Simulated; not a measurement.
## Calculated quadrupolar parameters for Ti5Si3 under strain

The cell is a structure deposited in the COD, relaxed with PBE at fixed cell and then changed (z stretched by 3 %, ions relaxed).

```
CELL_PARAMETERS angstrom
7.46500 0.00000 0.00000
-3.73250 6.46488 0.00000
0.00000 0.00000 5.31686
ATOMIC_POSITIONS crystal
Ti 0.33333 0.66667 0.00000
Ti 0.66667 0.33333 0.50000
Ti 0.66667 0.33333 0.00000
Ti 0.33333 0.66667 0.50000
Ti 0.25276 0.00000 0.25000
Ti 0.25276 0.25276 0.75000
Ti 0.00000 0.25276 0.25000
Ti 0.74724 0.00000 0.75000
Ti 0.74724 0.74724 0.25000
Ti 0.00000 0.74724 0.75000
Si 0.60881 0.00000 0.25000
Si 0.60881 0.60881 0.75000
Si 0.00000 0.60881 0.25000
Si 0.39119 0.00000 0.75000
Si 0.39119 0.39119 0.25000
Si 0.00000 0.39119 0.75000
```

Atoms are numbered from 1 in the order listed; like atoms form one site, named after its first atom.

All values are calculated (DFT, PBE, plane waves and PAW, scalar-relativistic, 420 eV cutoff, Γ-centred 6×6×7 k-points, Fermi–Dirac smearing 0.05 eV), not measured.

V_zz is the principal component of the electric field gradient with the largest magnitude, η = (V_xx − V_yy)/V_zz and C_Q = eQV_zz/h.

Ti-47: I = 5/2, Q = 302.0 mb. Nuclear quadrupole moments: year-2017 set (Pyykkö).

```json
{"site": "Ti1", "atoms (order as listed)": "1, 2, 3, 4", "first shell": "8 Ti at 2.66–3.13 Å, 6 Si at 2.66 Å", "V_zz (10²¹ V/m²)": "-1.67", "η": "0.00", "C_Q (MHz)": "-12.2"}
{"site": "Ti5", "atoms (order as listed)": "5, 6, 7, 8, 9, 10", "first shell": "5 Si at 2.56–2.85 Å, 10 Ti at 3.13–3.27 Å", "V_zz (10²¹ V/m²)": "-4.45", "η": "0.14", "C_Q (MHz)": "-32.5"}
{"site": "Si", "atoms (order as listed)": "11, 12, 13, 14, 15, 16", "first shell": "9 Ti at 2.56–2.85 Å, 2 Si at 3.12 Å", "V_zz (10²¹ V/m²)": "3.64", "η": "0.43", "C_Q (MHz)": "–"}
```

An axis of threefold or higher order runs through Ti1, so V_zz lies along it and η is zero.

Si has no stable isotope with a ground-state quadrupole moment in the table, so no C_Q is given.

The run finds no gap above 0.1 eV (a metal, or nearly one), so the gradients can move by 10 % or more with the k-mesh.

The relaxation (4 steps) took 16 s of wall time (58 s of CPU time) and 1.2 GiB at its peak, on 4 threads of AMD EPYC 9R45 (Zen 5) (x86_64; 16 cores open to the job, memory cap 8.0 GiB, no GPU), a shared host with a load of 0.2 a core.
